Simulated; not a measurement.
TiO: single point with HSE06 form with a typed share of exact exchange

TiO:

```xyz
2
Lattice="3.0094 0.0000 0.0000 0.0000 3.0094 0.0000 0.0000 0.0000 3.6804" Properties=species:S:1:pos:R:3 pbc="T T T"
Ti    0.0000    0.0000    0.0000
O     0.0000    0.0000    1.8402
```

The cell was built by a generator and needn't be a form met in nature.

```json
{
  "Program": "unnamed code",
  "Task": "single point",
  "Functional": "HSE06 form with a typed share of exact exchange",
  "Potentials or basis": "built-in PAW",
  "Cutoff": "420 eV (not typed: the program's choice for these potentials)",
  "k mesh": "5 × 5 × 4",
  "Occupations": "fermi-dirac, width 0.05 eV",
  "Spin": "no spin polarisation"
}
```

```json
{
  "Pressure": "-6.2 GPa",
  "Band gap on the k mesh": "0.70 eV, indirect (least direct gap 1.32 eV)"
}
```

Stress tensor (GPa, compression positive):
```
 -0.26   0.00   0.00
  0.00  -0.26   0.00
  0.00   0.00 -17.98
```

Levels at points of the mesh, in eV from the valence-band top:
```
            k point  band 6  band 7  band 8  band 9  band 10  band 11  band 12  band 13
 (0.00, 0.00, 0.00)   -4.36   -3.79   -2.91   -2.91     0.70     3.18     3.46     3.46
(0.00, 0.00, -0.50)   -8.22   -4.13   -4.13   -3.26     0.87     3.20     5.82     5.82
```

Run time: 11 s on 2 threads of Arm Neoverse V2, on a shared host, peak memory 0.7 GiB.

Caveat: the k mesh is coarse (spacing up to 0.43 Å⁻¹), so the values aren't converged, least of all with exact exchange; odd divisions of the mesh miss points on the zone boundary, where band edges often lie, so the gap on the mesh can be too wide; the PAW data sets come from PBE, with cores solved anew for the run's functional, which leaves a small shift of forces and pressure; the thresholds are loose for stress. A k mesh can miss the band edges.
